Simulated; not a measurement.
**Gap and volume across the zincblende alloy of InP and GaP**

Calculated with an electronic-structure code (density functional theory, PAW, plane waves); no spin–orbit coupling unless a column names it. Quasirandom supercells of 64 atoms; x is the share of GaP. The table shows one arrangement for each x. Volume and atoms (shape held) relaxed with PBEsol at the single k point (½, ½, ½); gaps are single points at Γ of the supercell, onto which other points of the small cell's zone fold.

An indirect band minimum needn't fold onto Γ of this cell; where it doesn't, the gap shown is wider than the crystal's.

```
    x  volume per atom (Å³)  HSE06 gap (eV)
0.375                 23.37            1.74
0.438                 23.06            1.80
0.812                 21.12            2.26
0.938                 20.50            2.27
```

Timing: 9 of the runs behind this (inputs of 64 atoms) took 3.8 to 37 s of wall time each (median 8.1 s), on one NVIDIA GB300 GPU, with 8 threads of Arm Neoverse V2. The hosts were shared, and the program was a development build.
